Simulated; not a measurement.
Theory: DFT PBE, scalar-relativistic, plane waves, PAW. All cells share a 420 eV cutoff and Γ-centred k meshes spaced at most about 0.3 Å⁻¹ (about 0.25 or finer for metals, 2π included). No spin polarisation.

All energies are static (0 K, no zero-point motion).

Two forms of In2GaAs3 were relaxed alike.

A.

```
In Ga As
1.0
     4.26140    0.00000    0.00000
    -2.13070    3.69048    0.00000
     0.00000    0.00000   21.09478
In Ga As
4 2 6
Direct
  0.33333 0.66667 0.66414
  0.33333 0.66667 0.00860
  0.66667 0.33333 0.49194
  0.66667 0.33333 0.83635
  0.33333 0.66667 0.32797
  0.66667 0.33333 0.17239
  0.33333 0.66667 0.13595
  0.33333 0.66667 0.44656
  0.33333 0.66667 0.79086
  0.66667 0.33333 0.29154
  0.66667 0.33333 0.61869
  0.66667 0.33333 0.96300
```

B.

```
In Ga As
1.0
     6.38753   -3.68890    0.00000
     6.38753    3.68890    0.00000
     0.00000    0.00000    6.99660
In Ga As
4 2 6
Direct
  0.50513 0.16707 0.49942
  0.49487 0.83293 0.99942
  0.83293 0.49487 0.49942
  0.16707 0.50513 0.99942
  0.16083 0.83917 0.50097
  0.83917 0.16083 0.00097
  0.14971 0.85028 0.14156
  0.51757 0.16604 0.11682
  0.48243 0.83396 0.61682
  0.85028 0.14971 0.64156
  0.83396 0.48243 0.11682
  0.16604 0.51757 0.61682
```

Task: Which would you expect to be lower, and how large is the difference?

Result: B is lower, by 20 meV/atom. A has In and Ga ordered on wurtzite sites, space group P3m1 (No. 156), 27.6 Å³/atom and no gap on its mesh; B has In and Ga ordered on wurtzite sites, space group Cmc2_1 (No. 36), 27.5 Å³/atom and no gap. In A, In on its first site is surrounded by 4 As at 2.64–2.67 Å; Ga on its first site is surrounded by 4 As at 2.50–2.58 Å; As on its first site is surrounded by 3 Ga at 2.58 Å and 1 In at 2.69 Å; 9 more sites not described. In B, around In lie 4 As at 2.67–2.68 Å; Ga has 4 As at 2.49–2.52 Å; As on a site of symmetry m is surrounded by 2 Ga at 2.49–2.52 Å and 2 In at 2.68 Å; 1 more site not described. Both come from invented guesses.

The k mesh leaves some 4 meV/atom of noise in the energy of each metallic cell. The zero gap of P3m1, Cmc2_1 may come from the functional, which often closes small gaps. Cells relaxed within their symmetry can be saddle points.
